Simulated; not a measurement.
All numbers below come from an electronic-structure code, DFT PBE, scalar-relativistic, plane waves, PAW. Settings: cutoff 420 eV, Γ-centred meshes spaced at most about 0.3 Å⁻¹, and about 0.25 Å⁻¹ or finer for metals (2π included), Gaussian smearing. No spin polarisation in the final relaxations.

These are static total energies at zero pressure.

Compare these two cells of Sc3PN2, each relaxed at this level.

A.

Space group P6/mmm (No. 191). a = 5.870 Å, b = 5.870 Å, c = 2.916 Å, α = 90.00°, β = 90.00°, γ = 120.00°
```
atom  site  symmetry       x       y       z
  Sc    3g       mmm  0.5000  0.5000  0.5000
   P    1a     6/mmm  0.0000  0.0000  0.0000
   N    2c      -6m2  0.6667  0.3333  0.0000
```

B.

Space group Cmmm (No. 65). a = 4.854 Å, b = 10.709 Å, c = 3.664 Å, α = 90.00°, β = 90.00°, γ = 90.00°
| atom | site | symmetry | x | y | z |
| --- | --- | --- | --- | --- | --- |
| Sc | 2b | mmm | 0.5000 | 0.0000 | 0.0000 |
| Sc | 4j | m2m | 0.5000 | 0.3355 | 0.5000 |
| P | 2a | mmm | 0.0000 | 0.0000 | 0.0000 |
| N | 4j | m2m | 0.5000 | 0.1475 | 0.5000 |

Question: Which would you expect to be lower, and how large is the difference?

Answer: B is lower, by 178 meV/atom. A has space group P6/mmm (No. 191), 14.5 Å³/atom and no gap on its mesh; B has space group Cmmm (No. 65), 15.9 Å³/atom and no gap. Counting N or P atoms around Sc (for each partner element, those within 1.25 times its shortest distance or 1.15 times the sum of covalent radii, where it is the nearest in units of that sum or under 1.3; a plus sign parts groups by distance over the sum of covalent radii; a slash parts the counts of unlike sites), A has Sc 4+4 and B has Sc 5/2+4. The lower one is the more open, so pressure narrows the difference. Both come from invented guesses.

Cells relaxed within their symmetry can be saddle points.

Time and hardware: of two of the runs behind this (PBE cell relaxation; inputs of 6 atoms), the shorter took 75 s of wall time and the longer 2.6 min, on one thread of Intel Xeon at 2.7 GHz. Launch command: `dft run input.yaml --threads 1 --pin off --max-ram 2560MiB --backend cpu --events-out ev --progress --plain --runs-dir out`. The hosts were shared, and the program was a development build.
